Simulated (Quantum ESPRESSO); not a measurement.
Crystal: PtS.

```
Pt S
1.0
     3.95576    0.00000    0.00000
    -1.97788    3.42579    0.00000
     0.00000    0.00000    5.51336
Pt S
2 2
Direct
  0.00000 0.00000 0.00000
  0.00000 0.00000 0.50000
  0.33333 0.66667 0.25000
  0.66667 0.33333 0.75000
```

The cell comes from a database or a generator and needn't be the stable form of this composition.

Base run:

| Item | Value |
| --- | --- |
| Program | Quantum ESPRESSO 7.5 |
| Functional | PBEsol |
| Potentials or basis | PseudoDojo 0.4.1 SR PBEsol standard |
| Cutoff | 1143 eV |
| Density cutoff | 4572 eV |
| k mesh | 6 × 6 × 4 |
| Occupations | gaussian, width 0.05 eV |
| Spin | collinear spin, antiferromagnetic start |
| Starting moments | [2.0, -2.0, 0.0, 0.0] μB |
| Hubbard terms | Pt d U = 6 eV |

Its results: band gap on the k mesh none (metal or under the smearing width); pressure -18.0 GPa; net moment 0.00 μB per cell.

Task: The run is repeated on the same cell with these changes: hubbard terms from Pt d U = 6 eV to Pt d U = 1 eV. What comes out?

Result: Band gap on the k mesh none (metal or under the smearing width); pressure -16.9 GPa; net moment 0.00 μB per cell.

Of two timed runs behind this (PBEsol+U single point; inputs of 4 atoms), the shorter needed 4.6 min of wall time and the longer 5.5 min, on 2 MPI ranks of Intel Xeon at 2.5 GHz (Skylake/Cascade Lake). The hosts were shared, so the times are rough.
